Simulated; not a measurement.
The elements of this relaxed trial crystal are hidden behind letters.

```
lattice vectors (Å)
   3.8903    2.2460    6.3517
  -3.8903    2.2460    6.3517
   0.0000   -4.4921    6.3517
fractional positions
X 0.5624 0.5624 0.5624
X 0.4376 0.4376 0.4376
X 0.5625 0.0627 0.5625
X 0.4375 0.9373 0.4375
X 0.5625 0.5625 0.0627
X 0.4375 0.4375 0.9373
X 0.0627 0.5625 0.5625
X 0.9373 0.4375 0.4375
X 0.0640 0.5579 0.0640
X 0.0640 0.0640 0.5579
X 0.5579 0.0640 0.0640
X 0.9360 0.9360 0.4421
X 0.4421 0.9360 0.9360
X 0.9360 0.4421 0.9360
Z 0.9359 0.9359 0.9359
Z 0.0641 0.0641 0.0641
```

Computed with DFT PBE, scalar-relativistic, plane waves, PAW. The final run on the 16-atom cell used 420 eV, a Γ-centred 6×6×6 mesh, 0.02 eV smearing and no spin polarisation.

```
Space group                               : R-3m (No. 166)
Conventional cell                         : a = 7.781 Å, c = 19.055 Å
Volume per atom                           : 20.81 Å³
Density                                   : 2.69 g/cm³
Formation energy                          : +0.007 eV/atom
Gap on the 6×6×6 mesh of the 16-atom cell : 0.54 eV
```

Energies are uncorrected and count from the elements' standard states at the same level.

**Question.** X is a p-block element of period 3 and Z is a p-block element of period 4. Which elements are they?

**Answer.** X = Si, Z = Ge, so the formula is Si7Ge. Density times volume gives a mean mass of 2.69 × 20.81/1.6605 = 33.7 u per atom, and this set has 33.7 u. Around Si on a site of symmetry 3m lie 4 Si at 2.38 Å; around Si on a site of symmetry m lie 4 Si at 2.37–2.38 Å; Ge is surrounded by 3 Si at 2.40 Å and 1 Ge at 2.44 Å; 1 more site not described. Other sets within the hints have nearly the same mass, so mass alone doesn't settle it; this one was computed.

Kohn–Sham gaps at this level usually fall short of measured ones. Symmetry constrained the relaxation, so the result can be a saddle point.

Of two of the runs behind this (PBE cell relaxation; inputs of 16 atoms), the shorter took 92 s of wall time and the longer 8.2 min, on one thread of Intel Xeon at 2.5 GHz (Skylake/Cascade Lake). Launch command: `dft run input.yaml --threads 1 --pin off --max-ram 2560MiB --backend cpu --events-out ev --progress --plain --runs-dir out`. The hosts were shared, and the program was a development build.
